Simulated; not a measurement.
# Quadrupolar parameters in Ti₅Ge₃ at a changed volume

The cell is a structure deposited in the COD, relaxed with PBE at fixed cell and then changed (volume scaled by 1.06, ions relaxed).

Space group P6_3/mcm (No. 193); a = 7.6848, c = 5.3254 Å, γ = 120.00°.

```csv
site,Wyckoff,site symmetry,x,y,z
Ti1,4d,3.2,0.3333,0.6667,0.0000
Ti5,6g,m2m,0.2533,0.0000,0.2500
Ge,6g,m2m,0.6118,0.0000,0.2500
```

One atom of each set is listed.

Level of theory: DFT, PBE, plane waves and PAW, scalar-relativistic, 420 eV cutoff, Γ-centred 6×6×7 k-points, Fermi–Dirac smearing 0.05 eV.

V_zz is the principal component of the electric field gradient with the largest magnitude, η = (V_xx − V_yy)/V_zz and C_Q = eQV_zz/h.

⁴⁷Ti: I = 5/2, Q = 302.0 mb; 73Ge: I = 9/2, Q = -196.0 mb. Quadrupole moments are those of Pyykkö's year-2017 table.

Q: Which values are expected at the nuclei?

A: 

| site | atoms | first shell | V_xx, V_yy, V_zz (10²¹ V/m²) | η | C_Q (MHz) |
| --- | --- | --- | --- | --- | --- |
| Ti1 | 4 | 8 Ti at 2.66–3.21 Å, 6 Ge at 2.73 Å | 0.96, 0.96, -1.92 | 0.00 | -14.0 |
| Ti5 | 6 | 5 Ge at 2.62–2.86 Å, 10 Ti at 3.21–3.37 Å | 1.74, 2.04, -3.78 | 0.08 | -27.6 |
| Ge | 6 | 9 Ti at 2.62–2.86 Å, 2 Ge at 3.17 Å | -1.55, -5.77, 7.32 | 0.58 | -34.7 |

An axis of threefold or higher order runs through Ti1, so V_zz lies along it and η is zero.

With no gap above 0.1 eV, as in a metal, the gradients converge slowly in k; expect changes of a tenth or more on a denser mesh. At this changed cell the PBE pressure is -5 GPa.

Timing: the run behind this (16 atoms in its input) needed 41 s (wall time) on 4 threads of Intel Xeon Platinum 8375C (Ice Lake), with a peak memory of 1.6 GiB. The command was `dft run input.yaml --threads 4 --pin off --max-ram 8192MiB --backend cpu --events-out ev --progress --plain --runs-dir out`. The host was shared with other jobs. The program was a development build.
